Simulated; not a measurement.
# GeF4: testing the settings of Wannier runs

Aim: run 2 Wannier inputs for GeF4 as typed, and read from each log whether it ends well.

Method: plane waves, PAW; the settings change from run to run, as each input shows.

## 1. The system as given

Symmetry: I-43m, No. 217, cubic system. The conventional cell has a = 5.270 Å, b = 5.270 Å, c = 5.270 Å, α = 90.00°, β = 90.00°, γ = 90.00°. Ge (site symmetry -43m) is surrounded by 4 F at 1.69 Å. F (site symmetry 3m) is surrounded by 1 Ge at 1.69 Å.

Structure file:

```
Ge F
1.0
    -2.63489    2.63489    2.63489
     2.63489   -2.63489    2.63489
     2.63489    2.63489   -2.63489
Ge F
1 4
Direct
  0.00000 0.00000 0.00000
  0.37052 0.37052 0.37052
  0.62948 0.00000 0.00000
  0.00000 0.00000 0.62948
  0.00000 0.62948 0.00000
```

Cell and atoms come from an earlier r2SCAN+rVV10 relaxation.

## 2. Run 1

Input file input.yaml:

```yaml
crystal:
  lattice:
    - [-2.6348889201, 2.6348889201, 2.6348889201]
    - [2.6348889201, -2.6348889201, 2.6348889201]
    - [2.6348889201, 2.6348889201, -2.6348889201]
  atoms:
    - { symbol: Ge, position: [0.0, 0.0, 0.0] }
    - { symbol: F, position: [0.3705151577, 0.3705151577, 0.3705151577] }
    - { symbol: F, position: [0.6294848423, 0.0, 0.0] }
    - { symbol: F, position: [0.0, 0.0, 0.6294848423] }
    - { symbol: F, position: [0.0, 0.6294848423, 0.0] }
kpoints:
  mp_grid: { grid: [6, 6, 6] }
  band_path:
    path:
      - [[0.0, 0.0, 0.0], [0.5, -0.5, 0.5], [3.317833540985e-18, -3.317833540985e-18, 0.5], [0.0, 0.0, 0.0], [0.25, 0.25, 0.25], [0.5, -0.5, 0.5]]
      - [[0.25, 0.25, 0.25], [3.317833540985e-18, -3.317833540985e-18, 0.5]]
    npoints: 10
hamiltonian:
  xc: pbe
scf:
  occupations: { method: fixed }
  n_extra_bands: 12
output:
  forces: false
  stress: false
  eigenvalues: true
  wannier:
    kmesh: [4, 4, 4]
    projections: [{ species: F, l: p, shell: 2 }]
    minimise: true
    write_hr: true
    conv_tol: 1.0e-08
    max_iter: 1000
    disentanglement: { window: [-9.07, 8.45], frozen_window: [-13.07, 12.45] }
```

Command:

```
$ dft run input.yaml --threads 2 --pin off --max-ram 20275MiB --backend cpu --events-out ev --progress --plain --runs-dir out
```

Log:

```text
Error: invalid value for `output.wannier.disentanglement.frozen_window`: [-13.07, 12.45] eV must nest inside the outer window [-9.07, 8.45] eV
```

Wall time 0.05 s (2 threads of AMD EPYC 7R13 (Zen 3), shared host); peak memory 0.15 GiB.

What is wrong: The program refused the input. The frozen window reaches beyond the outer window. Fix: keep the frozen window inside the outer one.

## 3. Run 2

input.yaml: that of step 2 with these lines changed.

```diff
@@ -22,3 +22,3 @@
   occupations: { method: fixed }
-  n_extra_bands: 12
+  n_extra_bands: 6
 output:
@@ -29,3 +29,3 @@
     kmesh: [4, 4, 4]
-    projections: [{ species: F, l: p, shell: 2 }]
+    projections: [{ species: F, l: p, shell: 2 }, { species: F, l: d, shell: 3 }]
     minimise: true
@@ -34,2 +34 @@
     max_iter: 1000
-    disentanglement: { window: [-9.07, 8.45], frozen_window: [-13.07, 12.45] }
```

Command:

```
$ dft run input.yaml --threads 2 --pin off --max-ram 20275MiB --backend cpu --events-out ev --progress --plain --runs-dir out
```

Log:

```text
Error: inconsistent input (output.wannier.projections): the file of F doesn't list 3d, and it can't be added: PBE doesn't bind the shell 3d of the free atom, whose level lies at +0.77 eV. Type an atom or ion with it (hamiltonian.pseudopotentials.projection_atoms), take another file or name another shell
```

It took 0.06 s on 2 threads of AMD EPYC 7R13 (Zen 3), shared host; peak memory 0.15 GiB.

What is wrong: The program refused the input. The shell asked for is neither in the PAW file nor bound in the atom. Fix: project on a shell that the file lists.

## 4. How the runs ended

| run | settings | ended | fault | time |
| --- | --- | --- | --- | --- |
| 1 | PBE, 12 functions, 4×4×4, window -9.07 to 8.45 eV, frozen -13.07 to 12.45 eV | refused | the frozen window reaches beyond the outer window | 0.05 s |
| 2 | PBE, 32 functions, 4×4×4 | refused | the shell asked for is neither in the PAW file nor bound in the atom | 0.06 s |

In words: 2 refused. No run passed without a fault or warning, so no result is quoted.
